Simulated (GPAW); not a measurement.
Crystal: Nb.

```
Nb
1.0
     2.71964    0.00000    0.00000
     0.00000    2.71964    0.00000
     0.00000    0.00000    2.71964
Nb
1
Direct
  0.50000 0.50000 0.50000
```

The cell was built by a generator and needn't be a form met in nature.

- Program: GPAW 26.7.0
- Task: relaxation of cell and atoms
- Functional: LDA
- Potentials or basis: the program's PAW data sets (release 1.2.1) made for this functional
- Cutoff: 600 eV
- Basis: pw
- k mesh: 8 × 8 × 8
- Occupations: fermi-dirac, width 0.05 eV
- Spin: no spin polarisation

At the start: pressure -10.4 GPa; volume 20.12 Å³/atom.

Task: Where does the relaxation end?

Result: Over 4 steps the energy falls by 52.5 meV/atom and the volume is 18.60 Å³/atom (-7.5 %); space group Pm-3m (No. 221, to 0.05 Å).

The path:
| step | energy change (eV) | largest force (eV/Å) | pressure (GPa) | volume (Å³) |
| --- | --- | --- | --- | --- |
| 1 | 0.0000 | 0.0000 | -10.40 | 20.12 |
| 2 | -0.0481 | 0.0000 | -3.31 | 19.02 |
| 3 | -0.0525 | 0.0000 | 0.29 | 18.57 |
| 4 | -0.0525 | 0.0000 | 0.00 | 18.60 |

Final structure:
```
Nb
1.0
     2.64967    0.00000    0.00000
     0.00000    2.64967    0.00000
     0.00000    0.00000    2.64967
Nb
1
Cartesian
  1.3248 1.3248 1.3248
```

Caveat: the real-space grid changes only in steps as the cell moves.

The LDA cell relaxation behind this took 18 s of wall time on one thread of Arm Neoverse V1. The host was shared with other jobs, which can slow a run.
